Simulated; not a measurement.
# TaTe2: LAPW beside PAW

The same cell of TaTe2 is computed with all-electron LAPW, PAW with frozen cores and all-electron PAW on datasets made for the crystal, to set the results side by side.

Method: DFT PBE, scalar-relativistic.

1 further run of the same task is left out (set aside as unsound or not needed).

### 1 Starting point

The structure is trigonal, space group P-3m1 (No. 164). Conventional cell: a = 3.701 Å, b = 3.701 Å, c = 7.441 Å, α = 90.00°, β = 90.00°, γ = 120.00°. Around Ta (site symmetry -3m) lie 6 Te at 2.81 Å. Te (site symmetry 3m) is surrounded by 3 Ta at 2.81 Å.

Structure file:

```xyz
3
Lattice="3.7009 0.0000 0.0000 -1.8505 3.2051 0.0000 0.0000 0.0000 7.4412" Properties=species:S:1:pos:R:3 pbc="T T T"
Ta    0.0000    0.0000    0.0000
Te    0.0000    2.1367    1.8235
Te    1.8505    1.0684    5.6177
```

The structure (CdI2 type) was typed from a prototype and relaxed by PAW; whether it is the ground state wasn't tested.

Atoms are numbered in the order of the input: Ta1, Te2, Te3.

### 2 All-electron LAPW

input.yaml reads:

```yaml
crystal:
  lattice:
    - [3.7009151276, 0.0, 0.0]
    - [-1.8504575638, 3.2050865178, 0.0]
    - [0.0, 0.0, 7.4412410145]
  atoms:
    - { symbol: Ta, position: [0.0, 0.0, 0.0] }
    - { symbol: Te, position: [0.3333333333, 0.6666666667, 0.245052448] }
    - { symbol: Te, position: [0.6666666667, 0.3333333333, 0.754947552] }
kpoints:
  mp_grid: { grid: [12, 12, 7] }
  band_path:
    path:
      - [0.0, 0.0, 0.0]
      - [0.5, 0.0, 0.0]
      - [0.3333333333, 0.3333333333, 0.0]
      - [0.0, 0.0, 0.0]
      - [0.0, 0.0, 0.5]
      - [0.5, 0.0, 0.5]
      - [0.3333333333, 0.3333333333, 0.5]
      - [0.0, 0.0, 0.5]
      - [0.5, 0.0, 0.5]
    npoints: 8
scf:
  occupations: { method: fermi_dirac, width: 0.05 }
hamiltonian:
  xc: pbe
  pseudopotentials: { kind: all_electron, lapw: { basis_error: 0.001 } }
output:
  forces: true
  stress: true
  eigenvalues: true
  populations: true
  dos: { projected: true, de: 0.2, e_range: [-14, 8] }
```

What it wrote:

```text
Ta: projections on atomic orbitals take those of the free atom 1s2 2s2 2p6 3s2 3p6 3d10 4s2 4p6 4d10 4f14 5s2 5p6 5d3 6s2, of charge +0.00 (hamiltonian.pseudopotentials.projection_atoms)
Te: projections on atomic orbitals take those of the free atom 1s2 2s2 2p6 3s2 3p6 3d10 4s2 4p6 4d10 5s2 5p4, of charge +0.00 (hamiltonian.pseudopotentials.projection_atoms)
LAPW: plane waves up to 8.268 Å⁻¹, error target 1.0e-3 eV per atom; small_component_spin mean_spin; Te in spheres of 1.376 Å, 24 of its electrons in bands, Dirac shells []; Ta in spheres of 1.433 Å, 37 of its electrons in bands, Dirac shells []
Engine: dft
Pseudopotentials: kind: all_electron
Pseudopotential: Ta, LAPW, valence charge 37, Koelling and Harmon's equation, gaussian nucleus
Pseudopotential: Te, LAPW, valence charge 24, Koelling and Harmon's equation, gaussian nucleus
Functional definition: PBE
  parameter kappa = 0.804
  parameter beta = 0.06672455060314922
  exchange = pbe_x(kappa = kappa, mu = beta*pi^2/3)
  correlation = pbe_c(beta = beta)
Crystal: 3 atoms, lattice volume = 88.266 Å³
Basis set: ecut = 260.42530430303555 eV, 835 PW (Γ), exchange–correlation at level 2
Bands: 51, of which v1, the nominal top of the filled ones, is band 43 counted from 1 (42 counted from 0)
Symmetry: 12 space group operations
Space group: P-3m1 (ITA 164), of the structure as read, at distance tolerance 4.5e-5 Å
k-points: 112 of 1008
Non-local potential: Ta, projectors of the file, none
Non-local potential: Te, projectors of the file, none
Initial density: superposition of atomic densities (chi_scale 0.1, normalization cell, long waves kept (reshape's long-wave potential 0.30 eV rms))
Initial wavefunctions: plane waves of lowest kinetic energy (no species holds an atomic orbital)
Functional: x = pbe(κ = 0.804, μ = 0.2195149727645171), c = pbe(β = 0.06672455060314922)
iter 1 solved again at ethr=9.88e-4 eV; its pass at ethr=1.00e-1 eV (dr2=8.40e-1 eV) is discarded
SCF iter   1: F=—  HF=-794339.048602 eV  |F-HF|=—  |Δ(HF+E_count)|=         —  Δρ=2.01e-2  dr2=8.43e-1  ethr=9.88e-4  ⟨swp⟩=2.2  Hψ=36111  notcnv=0
preconditioner: auto → LDOS  [metal: Δε(μ)=0.042 eV  Ē_g=15.816 eV  σ=0.050 eV  W_gap=0.21  n_scr=36 (ndim 8)  ℏωp=22.0 eV  f_vac=0.165  D(μ)=1.70/eV (n_scr^D=4)  β→1.0]
SCF iter   2: F=—  HF=-794338.941637 eV  |F-HF|=—  |Δ(HF+E_count)|=   1.07e-1  Δρ=1.12e-2  dr2=4.97e-1  ethr=9.88e-4  ⟨swp⟩=3.0  Hψ=18886  notcnv=0
iter 3 solved again at ethr=2.02e-5 eV; its pass at ethr=5.85e-4 eV (dr2=1.71e-2 eV) is discarded
SCF iter   3: F=—  HF=-794338.831658 eV  |F-HF|=—  |Δ(HF+E_count)|=   1.10e-1  Δρ=3.51e-3  dr2=1.70e-2  ethr=2.02e-5  ⟨swp⟩=2.0  Hψ=29799  notcnv=0
SCF iter   4: F=—  HF=-794338.811448 eV  |F-HF|=—  |Δ(HF+E_count)|=         —  Δρ=1.28e-3  dr2=1.57e-3  ethr=2.00e-5  ⟨swp⟩=2.0  Hψ=16957  notcnv=0
the basis was enlarged: its passes take 616.7 KiB over the memory plan, 1 of 1 planned eigensolver slots
SCF iter   5: F=—  HF=-794338.808808 eV  |F-HF|=—  |Δ(HF+E_count)|=   2.64e-3  Δρ=6.09e-4  dr2=4.13e-4  ethr=1.85e-6  ⟨swp⟩=2.0  Hψ=16957  notcnv=0
SCF iter   6: F=—  HF=-794338.808833 eV  |F-HF|=—  |Δ(HF+E_count)|=   2.53e-5  Δρ=1.89e-4  dr2=3.35e-5  ethr=4.86e-7  ⟨swp⟩=2.0  Hψ=16955  notcnv=0
SCF iter   7: F=—  HF=-794338.808848 eV  |F-HF|=—  |Δ(HF+E_count)|=   1.49e-5  Δρ=3.81e-5  dr2=1.35e-6  ethr=3.94e-8  ⟨swp⟩=2.2  Hψ=16988  notcnv=0
SCF iter   8: F=-794338.808848 eV  HF=-794338.808848 eV  |F-HF|=4.14e-8  |Δ(HF+E_count)|=   1.19e-7  Δρ=8.49e-6  dr2=5.05e-8  ethr=1.59e-9  ⟨swp⟩=3.0  Hψ=17372  notcnv=0
SCF 1 converged in 8 iterations: F = -794338.808848 eV  dr2 = 5.05e-8
NSCF: frozen V_eff on 65 k-points
SCF converged after 8 iterations
Free energy (F): -794338.808848 eV
Harris-Foulkes:  -794338.808848 eV  (|F-HF|=4.14e-8)
Internal energy: -794338.793364 eV  (E = F + TS)
E sigma→0 (E₀):  -794338.801106 eV
Entropy (-TS):   -0.015484 eV (-5.161 meV/atom)
Fermi energy:    13.369517 eV
--- Per-component energies (eV) ---
  E_band       = -4443.292500
  E_kinetic    = 864444.409000
  E_xc         = -18206.001982
  E_electrostatic = -1640577.200382  (all electrons and nuclei)
  E_smearing   = -0.015484  (= −TS)
  E_closure    = 0.000000  (closes the sum)
  E_atoms      = -794321.841132  (free atoms, spherical and without spin; not in F)
  Σ components = -794338.808848   (vs F -794338.808848, Δ=0.00e0)
  Basis errors (estimates in eV, not in F): energy 4.3e-4 per atom: plane waves 3.9e-4 (2.2e-4 summed), levels above the bands 1.9e-64, relativity 8.7e-8, radial functions 4.2e-5, core shells 1.2e-6; eigenvalues (radial functions only) 1.3e-6; not estimated: angular momenta, meshes, grids; target (lapw.basis_error) 1.0e-3; muffin-tin radii Te 1.376 Å, Ta 1.433 Å
--- Forces (eV/Å), atoms counted from 1 ---
  atom   1  Ta     0.00000000    -0.00000000     0.00000000
  atom   2  Te     0.00000000    -0.00000000     0.00600224
  atom   3  Te     0.00000000     0.00000000    -0.00600224
  max |Σ_I F_I| component: 5.25e-31 eV/Å
--- Stress (GPa, compression-positive) ---
        0.059945       0.000000       0.000000
        0.000000       0.059945      -0.000000
        0.000000      -0.000000       0.060605
  P = ⅓ Tr σ = 0.0602 GPa (0.602 kbar)
--- Band table (eV; the first three rows and the last of 112) ---
  k-point 0: bands = ["-204.2374", "-204.2374", "-204.2094", "-204.2017", "-204.2017", "-146.0405", "-146.0405", "-96.0926", "-96.0926", "-96.0926", "-96.0926", "-96.0591", "-96.0591", "-55.2216", "-23.4563", "-23.4563", "-23.4445", "-23.4445", "-23.4188", "-23.4188", "-23.4168", "-23.4168", "-23.4038", "-23.4024", "-21.7016", "-21.7016", "-21.6386", "-7.1268", "-7.1175", "-7.0812", "-7.0812", "-7.0698", "-7.0676", "-7.0676", "0.5175", "1.7081", "7.5606", "11.1354", "11.1354", "12.1464", "12.9515", "13.5530", "13.5530", "14.2203", "14.2203", "17.1523", "17.1523", "17.7567", "18.5447", "21.3012", "21.3012"]
  k-point 1: bands = ["-204.2374", "-204.2374", "-204.2094", "-204.2017", "-204.2017", "-146.0405", "-146.0405", "-96.0926", "-96.0926", "-96.0926", "-96.0926", "-96.0591", "-96.0591", "-55.2216", "-23.4563", "-23.4563", "-23.4445", "-23.4445", "-23.4188", "-23.4188", "-23.4168", "-23.4168", "-23.4038", "-23.4025", "-21.7016", "-21.7016", "-21.6386", "-7.1268", "-7.1175", "-7.0812", "-7.0812", "-7.0698", "-7.0676", "-7.0676", "0.5387", "1.6691", "7.6734", "11.1379", "11.1379", "11.7078", "13.2330", "13.5523", "13.5523", "14.2044", "14.2044", "17.1851", "17.1851", "17.9826", "18.5872", "21.3093", "21.3093"]
  k-point 2: bands = ["-204.2374", "-204.2374", "-204.2094", "-204.2017", "-204.2017", "-146.0405", "-146.0405", "-96.0926", "-96.0926", "-96.0926", "-96.0926", "-96.0591", "-96.0591", "-55.2216", "-23.4564", "-23.4564", "-23.4444", "-23.4444", "-23.4188", "-23.4188", "-23.4167", "-23.4167", "-23.4036", "-23.4026", "-21.7016", "-21.7016", "-21.6386", "-7.1268", "-7.1175", "-7.0812", "-7.0812", "-7.0698", "-7.0676", "-7.0676", "0.5916", "1.5771", "7.9662", "11.0138", "11.1437", "11.1437", "13.5365", "13.5508", "13.5508", "14.1694", "14.1694", "17.2592", "17.2592", "18.4247", "18.8572", "21.3079", "21.3216"]
  k-point 111: bands = ["-204.2374", "-204.2374", "-204.2094", "-204.2017", "-204.2017", "-146.0405", "-146.0405", "-96.0926", "-96.0926", "-96.0926", "-96.0926", "-96.0591", "-96.0591", "-55.2186", "-23.4611", "-23.4437", "-23.4437", "-23.4389", "-23.4239", "-23.4239", "-23.4201", "-23.4175", "-23.3971", "-23.3971", "-21.7698", "-21.7698", "-21.5888", "-7.1242", "-7.1207", "-7.0807", "-7.0807", "-7.0698", "-7.0698", "-7.0669", "2.6457", "2.6457", "8.5628", "8.9950", "8.9950", "10.0627", "10.6554", "10.6554", "14.3807", "14.3807", "14.5227", "17.0378", "17.0378", "18.1672", "19.4639", "19.4826", "19.4826"]
--- Löwdin populations: 3 sites ---
  site symbol       q [e]
     0     Ta     72.7407
     1     Te     52.0331
     2     Te     52.0331
  spilling = 0.001091 (of n_electrons = 177.000000)
```

Run time: 2.2 min. Hardware: 1 thread, shared host.

This run gives: pressure 0.06 GPa; no gap; largest force 0.006 eV/Å.

At the corners of the path (eV, zero at the Fermi level):

| point | band 39 | band 40 | band 41 | band 42 | band 43 | band 44 | band 45 |
| --- | --- | --- | --- | --- | --- | --- | --- |
| Γ | -2.23 | -1.22 | -0.42 | 0.18 | 0.18 | 0.85 | 0.85 |
| M | -3.36 | -2.67 | -2.51 | -0.99 | -0.86 | 1.82 | 2.20 |
| K | -4.33 | -3.04 | -2.86 | -2.86 | 1.14 | 1.46 | 1.46 |
| Γ | -2.23 | -1.22 | -0.42 | 0.18 | 0.18 | 0.85 | 0.85 |
| A | -2.22 | -2.22 | 0.18 | 0.18 | 0.33 | 0.77 | 0.77 |
| L | -3.40 | -2.57 | -1.92 | -1.13 | -0.84 | 1.82 | 2.23 |
| H | -4.38 | -3.32 | -2.71 | -2.71 | 0.99 | 0.99 | 1.15 |
| A | -2.22 | -2.22 | 0.18 | 0.18 | 0.33 | 0.77 | 0.77 |
| L | -3.40 | -2.57 | -1.92 | -1.13 | -0.84 | 1.82 | 2.23 |

States per cell, counted by energy window (eV from the Fermi level, on a grid of 0.20 eV):

| from | to | total | Te 5p | Ta 5d |
| --- | --- | --- | --- | --- |
| -10 | -9 | 0.00 | 0.00 | 0.00 |
| -9 | -8 | 0.00 | 0.00 | 0.00 |
| -8 | -7 | 0.00 | 0.00 | 0.00 |
| -7 | -6 | 0.00 | 0.00 | 0.00 |
| -6 | -5 | 0.88 | 0.55 | 0.16 |
| -5 | -4 | 2.40 | 1.71 | 0.39 |
| -4 | -3 | 2.34 | 1.54 | 0.66 |
| -3 | -2 | 3.68 | 2.33 | 1.17 |
| -2 | -1 | 2.07 | 1.44 | 0.52 |
| -1 | 0 | 1.41 | 0.59 | 0.76 |
| 0 | 1 | 1.27 | 0.34 | 0.87 |
| 1 | 2 | 2.96 | 0.84 | 1.98 |
| 2 | 3 | 2.23 | 0.47 | 1.37 |
| 3 | 4 | 2.46 | 0.94 | 0.97 |
| 4 | 5 | 1.34 | 0.31 | 0.28 |

### 3 PAW with frozen cores

Edit input.yaml of step 2 so:

```diff
@@ -27,3 +27,3 @@
   xc: pbe
-  pseudopotentials: { kind: all_electron, lapw: { basis_error: 0.001 } }
+  pseudopotentials: { kind: paw }
 output:
@@ -32,3 +32,5 @@
   eigenvalues: true
+  efg: { contact_densities: true }
   populations: true
+  bader: true
   dos: { projected: true, de: 0.2, e_range: [-14, 8] }
```

What it wrote, cut to the lines that bear on the results:

```text
Te, Ta: output.efg is read without spin–orbit coupling, which moves field gradients at and beside such atoms by some per cent and up to a factor of two; PAW files take it under magnetization.noncollinear and magnetization.spin_orbit
[...]
Pseudopotentials: kind: paw
Pseudopotential: Ta, paw, valence charge 13, recommended cutoff 420 eV (normal)
Pseudopotential: Te, paw, valence charge 16, recommended cutoff 420 eV (normal)
Functional definition: PBE
[...]
Crystal: 3 atoms, lattice volume = 88.266 Å³
Basis set: ecut = 420 eV, 1741 PW (Γ), exchange–correlation on 50×50×100 points (8 copies of the dense FFT grid, shifted against one another)
Bands: 27, of which v1, the nominal top of the filled ones, is band 23 counted from 1 (22 counted from 0)
Symmetry: 12 space group operations
Space group: P-3m1 (ITA 164), of the structure as read, at distance tolerance 4.5e-5 Å
k-points: 112 of 1008
[...]
  atom   1  Ta V_zz =   -20.502609   η = 0.0000   by run symmetry: allowed
            electrostatic potential = -14488.356818 V   contact ρ = 8154436.529247 e/Å³
  atom   2  Te V_zz =   -10.045387   η = 0.0000   by run symmetry: allowed
            electrostatic potential = -8650.273667 V   contact ρ = 1468735.427267 e/Å³
  atom   3  Te V_zz =   -10.045387   η = 0.0000   by run symmetry: allowed
            electrostatic potential = -8650.273667 V   contact ρ = 1468735.427267 e/Å³
--- Band table (eV; the first three rows and the last of 112) ---
[... band rows left out ...]
[...]
--- Löwdin populations: 3 sites ---
  site symbol       q [e]
     0     Ta     12.7564
     1     Te     16.0214
     2     Te     16.0214
  spilling = 0.004464 (of n_electrons = 45.000000)
--- Bader charges: 3 sites ---
  site symbol  charge [e]  shift [e]
     0     Ta      1.2018     0.0015
     1     Te     -0.6009     0.0007
     2     Te     -0.6009     0.0007
  estimated error of the sums over rays = 7.9e-4 e
```

Wall time 43 s (1 thread, shared host).

Read from it: pressure 0.03 GPa; no gap; Vzz Ta1 -20.50 (η = 0.00), Te2 -10.05 (η = 0.00) (10²¹ V/m²).

| atom | Bader charge (e) | basin volume (Å³) |
| --- | --- | --- |
| Ta1 | +1.20 | 16.50 |
| Te2 | -0.60 | 35.88 |

### 4 All-electron PAW on datasets made for the crystal

Edit input.yaml of step 3 so:

```diff
@@ -27,3 +27,3 @@
   xc: pbe
-  pseudopotentials: { kind: paw }
+  pseudopotentials: { kind: all_electron, datasets: crystal }
 output:
@@ -33,4 +33 @@
   efg: { contact_densities: true }
-  populations: true
-  bader: true
-  dos: { projected: true, de: 0.2, e_range: [-14, 8] }
```

What it wrote, cut to the lines that bear on the results:

```text
[...]
Te, Ta: output.efg is read without spin–orbit coupling, which moves field gradients at and beside such atoms by some per cent and up to a factor of two; PAW files take it under magnetization.noncollinear and magnetization.spin_orbit
[...]
Pseudopotentials: kind: all_electron
Pseudopotential: Ta, paw, valence charge 27, recommended cutoff 400 eV (normal), Koelling and Harmon's equation, gaussian nucleus
Pseudopotential: Te, paw, valence charge 16, recommended cutoff 400 eV (normal), Koelling and Harmon's equation, gaussian nucleus
Functional definition: PBE
[...]
Crystal: 3 atoms, lattice volume = 88.266 Å³
Basis set: ecut = 400 eV, 1561 PW (Γ), exchange–correlation on 50×50×100 points (8 copies of the dense FFT grid, shifted against one another)
Bands: 36, of which v1, the nominal top of the filled ones, is band 30 counted from 1 (29 counted from 0)
[...]
  atom   1  Ta     0.00000000     0.00000000     0.00000000
  atom   2  Te    -0.00000000     0.00000000     0.00645353
  atom   3  Te     0.00000000     0.00000000    -0.00645353
[...]
--- Stress (GPa, compression-positive) ---
        0.057553      -0.000000       0.000000
       -0.000000       0.057553      -0.000000
        0.000000      -0.000000       0.059072
  P = ⅓ Tr σ = 0.0581 GPa (0.581 kbar)
--- PAW observables at the nuclei: V_zz in 10²¹ V/m², potentials from the cell's mean, atoms counted from 1 ---
  atom   1  Ta V_zz =   -19.926722   η = 0.0000   by run symmetry: allowed
            electrostatic potential = -14488.409060 V   contact ρ = 8150577.012361 e/Å³
  atom   2  Te V_zz =   -10.224699   η = 0.0000   by run symmetry: allowed
            electrostatic potential = -8650.236394 V   contact ρ = 1468576.584420 e/Å³
  atom   3  Te V_zz =   -10.224699   η = 0.0000   by run symmetry: allowed
            electrostatic potential = -8650.236394 V   contact ρ = 1468576.584420 e/Å³
--- Band table (eV; the first three rows and the last of 112) ---
[...]
```

Run time: 1.8 min. Hardware: 1 thread, shared host.

Result: pressure 0.06 GPa; no gap; largest force 0.006 eV/Å; Vzz Ta1 -19.93 (η = 0.00), Te2 -10.22 (η = 0.00) (10²¹ V/m²).

| atom | contact density (e/Å³) |
| --- | --- |
| Ta1 | 8150577 |
| Te2 | 1468577 |

### 5 Comparison

| method | pressure (GPa) | largest force (eV/Å) | Vzz Ta1 (10²¹ V/m²) | Vzz Te2 (10²¹ V/m²) | SCF cycles, all passes |
| --- | --- | --- | --- | --- | --- |
| LAPW | 0.06 | 0.006 | – | – | 8 |
| PAW | 0.03 | 0.002 | -20.50 | -10.05 | 6 |
| crystal datasets | 0.06 | 0.006 | -19.93 | -10.22 | 9 |

### 6 Summary of results

| quantity | value |
| --- | --- |
| pressure | LAPW 0.06, PAW 0.03, crystal datasets 0.06 GPa |
| gap (LAPW) | none |
| largest force | LAPW 0.006, PAW 0.002, crystal datasets 0.006 eV/Å |
| Bader charges (PAW) | Ta1 +1.20, Te2 -0.60 e |

What this shows: The pressure is within half a GPa of zero, so the volume is close to equilibrium at this level. The count of 85 electrons in bands leaves a band partly filled, so there is no gap. Within 0.3 eV of the Fermi level the largest projected share is Ta 5d (72 %). The projection holds only the free atom's occupied shells (Ta 6s, Ta 5d, Te 5s, Te 5p in this range). The field gradient at Ta1, the largest by crystal datasets, is -20.50 by PAW and -19.93 by crystal datasets (10²¹ V/m²), within 5 %. No spin–orbit coupling: at heavy atoms the gradients can be off by tens of per cent for that reason. PAW lies -0.03 GPa from LAPW in pressure. The price, with the outputs that each input asks for: 2.2 min for LAPW against 43 s for PAW, about 3 to one. Spin-orbit coupling is left out, though the cell holds Ta; in elements this heavy it can shift bands and gaps by tenths of an eV.
